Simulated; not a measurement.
Level of theory: DFT PBE, scalar-relativistic, plane waves, PAW. Settings: cutoff 420 eV, Γ-centred meshes spaced at most about 0.3 Å⁻¹, and about 0.25 Å⁻¹ or finer for metals (2π included), Gaussian smearing. No spin polarisation.

Energies over the elements count from the elements' standard structures at the same level, with no fitted energy shifts.

All energies are static (0 K, no zero-point motion). The comparison covers the computed candidates alone. The reference form of S is held partly by dispersion forces, which this level lacks.

A search for Mg2BeS5 gave 5 distinct relaxed structures. Coordination counts S atoms around Be and Mg (those within 1.25 times the shortest such distance or 1.15 times the sum of covalent radii, 1.27 where that leaves under three; a plus sign parts nearer from farther groups). Cells relaxed within their symmetry can be saddle points.

Question: What is the best candidate for Mg2BeS5?

Answer: The one with space group P1 (No. 1), reached from: a relaxed cell, shaken at random and relaxed again. It has a = 3.623 Å, b = 3.762 Å, c = 11.029 Å, α = 90.1°, β = 98.6°, γ = 90.4°, 18.6 Å³/atom, no gap on the mesh. Around Mg on its first site lie 6 S at 2.45–2.70 Å; around Mg on its second site lie 6 S at 2.46–2.69 Å; around Be lie 2 S at 2.12 Å and 2 S at 2.25–2.33 Å; S on its first site has 2 Be at 2.12 Å and 2 Mg at 2.45–2.46 Å; 4 more sites not described. Its energy over the elements is −0.72 eV/atom. A negative formation energy is needed for stability but isn't enough: competing phases decide. An observed structure of this formula, if there is one, may be missing.

```yaml
crystal:
  lattice:
    - [3.62334, 0.00000, 0.00000]
    - [-0.02551, 3.76226, 0.00000]
    - [-1.64706, -0.03526, 10.90503]
  atoms:
    - { symbol: Mg, position: [0.93561, 0.98210, 0.22350] }
    - { symbol: Mg, position: [0.74372, 0.93834, 0.77629] }
    - { symbol: Be, position: [0.34115, 0.59540, 0.99579] }
    - { symbol: S, position: [0.84496, 0.88629, 0.00125] }
    - { symbol: S, position: [0.25415, 0.42466, 0.79810] }
    - { symbol: S, position: [0.64087, 0.81743, 0.53293] }
    - { symbol: S, position: [0.42894, 0.46891, 0.20480] }
    - { symbol: S, position: [0.02854, 0.10481, 0.46734] }
```

Question: How much higher is the Fmm2 structure with 17.5 Å³/atom and coordination Mg 5, Be 1+2+2 (reached from: Bi2CO5 type (Fmm2))?

Answer: 112 meV/atom. It has no gap on its mesh.

Question: How much higher is the Cmcm structure with 26.7 Å³/atom and coordination Mg 5, Be 2 (reached from: a cell proposed by chemical analogy)?

Answer: 145 meV/atom. It has no gap on its mesh. It holds S–S pairs (shortest 1.94 Å).
